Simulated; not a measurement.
## TaBr4: reading a single point

```yaml
crystal:
  lattice:
    - [0.00000, 7.04275, 0.00000]
    - [6.18411, -3.52137, 0.00000]
    - [-0.57073, 3.52137, -6.33808]
  atoms:
    - { symbol: Br, position: [0.18710, 0.21050, 0.83630] }
    - { symbol: Br, position: [0.81290, 0.78950, 0.16370] }
    - { symbol: Br, position: [0.28710, 0.75970, 0.18550] }
    - { symbol: Br, position: [0.71290, 0.24030, 0.81450] }
    - { symbol: Br, position: [0.27920, 0.74430, 0.69830] }
    - { symbol: Br, position: [0.23320, 0.25570, 0.30170] }
    - { symbol: Br, position: [0.72080, 0.25570, 0.30170] }
    - { symbol: Br, position: [0.76680, 0.74430, 0.69830] }
    - { symbol: Ta, position: [0.27974, 0.00000, 0.00000] }
    - { symbol: Ta, position: [0.72026, 0.00000, 0.00000] }
```

The numbers come from plane-wave PAW DFT: PBE, no spin polarisation, 420 eV, 5×5×5 Γ-centred k points, fermi-dirac occupations (width 0.1 eV). Nothing was relaxed.

(1) What does the stress say?

(2) What is the character of the valence top and the conduction bottom?

(3) Which atom feels the largest force, and which way?

(4) Which element gives electrons and which takes them?

(5) Metal or insulator? Give the gap.

Origin: a known structure type with other elements, at an estimated volume, so it need not be a known compound. Caveats: atoms or cell far from equilibrium.

Results:

(1) The pressure is 7.2 GPa (compression positive), so with the atoms held at these fractions the cell would first expand; the forces are large, so a full relaxation may end otherwise. The principal stresses 5.3, 5.9, 10.3 GPa differ, so its shape would change too.

(2) Within 0.7 eV of the edges, the states project mainly on Ta d (79 %) and Br p (17 %) below the gap and on Ta d (66 %) and Br p (31 %) above it.

(3) The largest is on Br5 (and as large on other atoms): 1.52 eV/Å, components (-0.90, -0.13, 1.21). It makes 179° with the line to a nearest neighbour, Ta9 at 2.38 Å, pointing away from it.

(4) Bader charges in e: Ta +1.86, Br -0.51 to -0.45. In the mean Ta gives up most and Br takes most.

(5) The gap is 0.86 eV, indirect (the least direct gap found is 1.05 eV).

Timing: the run behind this (10 atoms in its input) took 2.7 min of wall time on one thread (processor not recorded). The program was a development build.
